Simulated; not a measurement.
## Cu₅Mo polymorphs, one row open

Method: DFT PBE, scalar-relativistic, plane waves, PAW. Settings: cutoff 420 eV, Γ-centred meshes spaced at most about 0.3 Å⁻¹, and about 0.25 Å⁻¹ or finer for metals (2π included), Gaussian smearing. Spin is collinear in cells that carry moments; the others ran without spin or lost their moments.

These are static total energies at zero pressure. Rows are sorted by volume; energies count from the lowest form computed. Coordination counts all near atoms (those within 1.25 times the shortest distance at each site; a plus sign parts nearer from farther groups; a slash parts the counts of unlike sites). The table shows 7 of 9 forms computed.

```
row                form    source  atoms       coordination  V (Å³/atom)  gap on mesh (eV)           moments  ΔE (meV/atom)
  1              P4/mmm  invented      6       Cu 12, Mo 12         12.6                 0              none             18
  2              P4/nmm  invented     12       Cu 12, Mo 12         12.6                 0              none              0
  3               P-3m1  invented      6       Cu 12, Mo 12         12.8                 0              none             65
  4               P-6m2  invented      6       Cu 12, Mo 12         12.8                 0              none             70
  5               P-3m1  invented     12       Cu 12, Mo 12         12.9                 0              none             45
  6               F-43m  invented      6   Cu 6+6/16, Mo 16         12.9                 0  parallel, 1.4 μB            256
  7  CaCu5 type, P6/mmm  invented      6  Cu 8/6+6, Mo 6+12         13.2                 0              none              ?
```

The cell of row 7:

```
Cu Mo
1.0
     4.70711    0.00000    0.00000
    -2.35356    4.07648    0.00000
     0.00000    0.00000    4.12346
Cu Mo
5 1
Direct
  0.50000 0.00000 0.50000
  0.50000 0.50000 0.50000
  0.00000 0.50000 0.50000
  0.33333 0.66667 0.00000
  0.66667 0.33333 0.00000
  0.00000 0.00000 0.00000
```

Question: Estimate the missing energy, and say where the row ranks.

Answer: 0.35 eV/atom, which puts it above row 6, the highest in the table. Counting all near atoms, row 7 has Cu 8/6+6, Mo 6+12 and the lowest form (row 2) has Cu 12, Mo 12.

An observed structure of this formula, if there is one, may be missing.

The magnetic state reached may not be the lowest. Even the lowest of the cells shown lies +0.07 eV/atom against the elements. Cells relaxed within their symmetry can be saddle points. Some types were kept out of the candidates beforehand, so the set may lack a known form.
